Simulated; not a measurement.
An input:

```yaml
crystal:
  lattice:
    - [2.3805225542, 0.0, 0.0]
    - [-1.1902612771, 2.0615930062, 0.0]
    - [0.0, 0.0, 3.9042192949]
  atoms:
    - { symbol: Ni, position: [0.3333333333, 0.6666666667, 0.25], spin: 0.671 }
    - { symbol: Ni, position: [0.6666666667, 0.3333333333, 0.75], spin: 0.671 }
hamiltonian:
  xc: pbesol
  pseudopotentials:
    kind: paw
    paw:
      Ni: "pseudopotentials/Ni.paw"
basis:
  ecutwfc: 420
  fft_grid_basis: typed
kpoints:
  mp_grid: { grid: [17, 17, 9], shift: [0, 0, 0] }
magnetization:
  spin_polarized: true
scf:
  occupations: { method: fermi_dirac, width: 0.05 }
  lower_state_search: "off"
output:
  stress: true
```

Output

```
Warning: the record states the generating functional pbe (its physics header spells it `PBE`), which answers neither for hamiltonian.xc's functional nor for the pbesol family's — results may be inconsistent (PPs are generated against a specific XC)
Engine: dft, x86_64-unknown-linux-gnu
Pseudopotentials: kind: paw
Pseudopotential: Ni, paw, valence charge 18, recommended cutoff 420 eV (normal) 
Functional definition: PBEsol
  exchange = pbesol_x
  correlation = pbesol_c
Crystal: 2 atoms, lattice volume = 19.161 Å³
Basis set: ecut = 420 eV, 373 PW (Γ)
Bands: 23, of which v1, the nominal top of the filled ones, is band 18 counted from 1 (17 counted from 0)
Symmetry: 24 space group operations
Space group: P63/mmc (ITA 194), of the structure as read, at distance tolerance 2.7e-5 Å
Magnetic group: BNS 194.263 (UNI 1493), of the structure as read, at distance tolerance 2.7e-5 Å
k-points: 165 of 2601
Non-local potential: Ni, projectors of the file, l = 0: 3, l = 1: 2, l = 2: 3, l = 3: 1
PAW form: soft (Blöchl's): semilocal exchange-correlation on the pseudo side does not see the compensation charge
PAW frozen core: Ni, regenerated for the run's functional, and the local potential with it (the file was generated under x = pbe(κ = 0.804, μ = 0.2195149727645171), c = pbe(β = 0.06672455060314922))
PAW one-centre angular grid: Ni, 590 points (default); XC on 64 Gauss nodes
Initial density: superposition of atomic densities (chi_scale 0.1, normalization cell)
Starting moments: Σ|m| = 1.342 μB on 2 of 2 sites
Initial wavefunctions: pseudopotential atomic-orbital guess
Functional: x = pbesol(κ = 0.804, μ = 0.12345679012345678), c = pbesol(β = 0.046)
iter 1 solved again at ethr=1.89e-4 eV; its pass at ethr=3.10e-3 eV (dr2=6.80e-2 eV) is discarded
SCF iter   1: F=—  HF=-11609.779302 eV  |F-HF|=—  |Δ(HF+E_count)|=         —  Δρ=2.30e-2 (↑7.23e-3 ↓2.30e-2)  dr2=6.82e-2  dr2_m=2.54e-2  M=1.218 μB ∫|m|=1.259 μB  β_m=0.30  ethr=1.89e-4  ⟨swp⟩=1.0  Hψ=38718  notcnv=0
SCF iter   2: F=—  HF=-11609.767195 eV  |F-HF|=—  |Δ(HF+E_count)|=   1.21e-2  Δρ=1.21e-2 (↑1.21e-2 ↓8.87e-3)  dr2=9.03e-3  dr2_m=1.38e-2  M=1.202 μB ∫|m|=1.262 μB  β_m=0.30  ethr=1.89e-4  ⟨swp⟩=2.0  Hψ=11940  notcnv=0
SCF iter   3: F=—  HF=-11609.777593 eV  |F-HF|=—  |Δ(HF+E_count)|=   1.04e-2  Δρ=1.05e-2 (↑1.05e-2 ↓6.11e-3)  dr2=5.26e-3  dr2_m=9.26e-3  M=1.201 μB ∫|m|=1.277 μB  β_m=1.00  ethr=2.51e-5  ⟨swp⟩=2.5  Hψ=12655  notcnv=0
SCF iter   4: F=—  HF=-11609.790990 eV  |F-HF|=—  |Δ(HF+E_count)|=   1.34e-2  Δρ=3.85e-3 (↑3.85e-3 ↓5.19e-4)  dr2=1.64e-3  dr2_m=6.52e-4  M=1.192 μB ∫|m|=1.303 μB  β_m=1.00  ethr=1.46e-5  ⟨swp⟩=2.2  Hψ=15263  notcnv=0
SCF iter   5: F=—  HF=-11609.793071 eV  |F-HF|=—  |Δ(HF+E_count)|=   2.08e-3  Δρ=2.53e-3 (↑2.53e-3 ↓4.51e-4)  dr2=8.56e-4  dr2_m=2.26e-4  M=1.196 μB ∫|m|=1.317 μB  β_m=1.00  ethr=4.55e-6  ⟨swp⟩=1.0  Hψ=7789  notcnv=0
SCF iter   6: F=—  HF=-11609.794665 eV  |F-HF|=—  |Δ(HF+E_count)|=   1.59e-3  Δρ=8.41e-4 (↑8.41e-4 ↓7.54e-4)  dr2=5.49e-6  dr2_m=1.06e-4  M=1.202 μB ∫|m|=1.327 μB  β_m=1.00  ethr=2.38e-6  ⟨swp⟩=1.5  Hψ=9759  notcnv=0
SCF iter   7: F=—  HF=-11609.795583 eV  |F-HF|=—  |Δ(HF+E_count)|=   9.18e-4  Δρ=8.02e-4 (↑4.19e-4 ↓8.02e-4)  dr2=1.57e-5  dr2_m=6.32e-5  M=1.207 μB ∫|m|=1.334 μB  β_m=1.00  ethr=1.52e-8  ⟨swp⟩=2.1  Hψ=14143  notcnv=0
SCF iter   8: F=—  HF=-11609.796196 eV  |F-HF|=—  |Δ(HF+E_count)|=   6.14e-4  Δρ=5.88e-4 (↑3.69e-4 ↓5.88e-4)  dr2=5.33e-6  dr2_m=3.99e-5  M=1.212 μB ∫|m|=1.340 μB  β_m=1.00  ethr=1.52e-8  ⟨swp⟩=2.0  Hψ=13598  notcnv=0
SCF iter   9: F=—  HF=-11609.796594 eV  |F-HF|=—  |Δ(HF+E_count)|=   3.97e-4  Δρ=4.27e-4 (↑3.53e-4 ↓4.27e-4)  dr2=6.70e-7  dr2_m=2.67e-5  M=1.215 μB ∫|m|=1.344 μB  β_m=1.00  ethr=1.48e-8  ⟨swp⟩=2.0  Hψ=13544  notcnv=0
SCF iter  10: F=—  HF=-11609.796847 eV  |F-HF|=—  |Δ(HF+E_count)|=   2.53e-4  Δρ=3.32e-4 (↑3.32e-4 ↓3.11e-4)  dr2=3.47e-8  dr2_m=1.82e-5  M=1.218 μB ∫|m|=1.348 μB  β_m=0.30  ethr=2.78e-10  ⟨swp⟩=3.7  Hψ=35766  notcnv=0
Mixer restart at iter 10: flushing history
spin-set hold released at iteration 10 (site moments contracting): the magnetisation degrees of freedom join the quasi-Newton model from the next iteration; the mixer history was flushed
SCF iter  11: F=—  HF=-11609.797061 eV  |F-HF|=—  |Δ(HF+E_count)|=   2.14e-4  Δρ=4.87e-4 (↑4.64e-4 ↓4.87e-4)  dr2=9.64e-8  dr2_m=3.97e-5  M=1.220 μB ∫|m|=1.351 μB  β_m=0.50  ethr=9.64e-11  ⟨swp⟩=5.3  Hψ=32506  notcnv=0
SCF iter  12: F=—  HF=-11609.797308 eV  |F-HF|=—  |Δ(HF+E_count)|=   2.48e-4  Δρ=5.83e-4 (↑5.83e-4 ↓3.67e-4)  dr2=4.76e-6  dr2_m=3.95e-5  M=1.227 μB ∫|m|=1.360 μB  β_m=0.81  ethr=9.64e-11  ⟨swp⟩=5.9  Hψ=35513  notcnv=0
SCF iter  13: F=—  HF=-11609.797372 eV  |F-HF|=—  |Δ(HF+E_count)|=   6.40e-5  Δρ=9.32e-4 (↑5.92e-4 ↓9.32e-4)  dr2=2.31e-4  dr2_m=5.55e-6  M=1.232 μB ∫|m|=1.367 μB  β_m=0.53  ethr=9.64e-11  ⟨swp⟩=4.2  Hψ=24644  notcnv=0  recentre
iter 14 did not close the SCF: its close was put off for a magnetic moment that had not settled (scf_convergence_deferred on its scf_iter line)
SCF iter  14: F=-11609.797319 eV  HF=-11609.797319 eV  |F-HF|=2.08e-8  |Δ(HF+E_count)|=   5.30e-5  Δρ=1.39e-5 (↑1.23e-5 ↓1.39e-5)  dr2=8.04e-9  dr2_m=2.45e-8  M=1.231 μB ∫|m|=1.366 μB  β_m=0.77  ethr=9.64e-11  ⟨swp⟩=3.1  Hψ=41832  notcnv=0
SCF iter  15: F=-11609.797319 eV  HF=-11609.797319 eV  |F-HF|=2.06e-9  |Δ(HF+E_count)|=   2.46e-8  Δρ=5.25e-6 (↑3.60e-6 ↓5.25e-6)  dr2=1.14e-9  dr2_m=2.62e-9  M=1.231 μB ∫|m|=1.366 μB  ethr=2.23e-11  ⟨swp⟩=2.0  Hψ=24978  notcnv=0
SCF 1 converged in 15 iterations: F = -11609.797319 eV  dr2 = 1.14e-9
SCF converged after 15 iterations
Magnetization: 1.2310 μB (18.6155 up, 17.3845 down)
Absolute magnetization: 1.3679 μB (∫|ρ↑−ρ↓|, with the PAW one-centre terms)
Spin contamination: 0.0090 ħ² per cell (⟨S²⟩ above its minimum at these occupations)
Per-site moments (μB) at R_I (Å): [(0.645662669636498, 0.9819655536029706), (0.6456626696364982, 0.9819655536029706)]
Free energy (F): -11609.797319 eV
Harris-Foulkes:  -11609.797319 eV  (|F-HF|=2.06e-9)
Internal energy: -11609.766278 eV  (E = F + TS)
E sigma→0 (E₀):  -11609.781799 eV
Entropy (-TS):   -0.031042 eV (-15.521 meV/atom)
Fermi energy:    21.122452 eV
--- Per-component energies (eV) ---
  E_band       = -471.102148
  E_kinetic    = 570.374268
  E_local      = -6447.839888  (includes V_loc(G=0)·N_el)
  E_nonlocal   = 1270.877870
  E_hartree    = 2699.690945
  E_xc         = -171.649643
  E_vxc        = -222.238615  (∫ρ·V_xc dr)
  E_paw        = -3187.187911  (= ΣΔE_a)
  E_vpaw       = -1041.655672  (= ΣTr[D̂ρ^β])
  E_aug_tail   = 0.001095  (compensation charges beyond the density's cutoff)
  E_ewald      = -6344.427591
  E_core_change = 0.394578  (= ΣΔE_core)
  E_smearing   = -0.031042  (= −TS)
  E_closure    = 0.000000  (closes the sum)
  Σ components = -11609.797319   (vs F -11609.797319, Δ=0.00e0)
--- Stress (GPa, compression-positive) ---
       23.412862      -0.000000       0.000000
       -0.000000      23.412862       0.000000
        0.000000       0.000000      23.437709
  P = ⅓ Tr σ = 23.4211 GPa (234.211 kbar)
```

Timing: the PBEsol equation of state behind this (2 atoms in its input) needed 10 s of wall time on 2 threads (processor not recorded). The program was a development build.
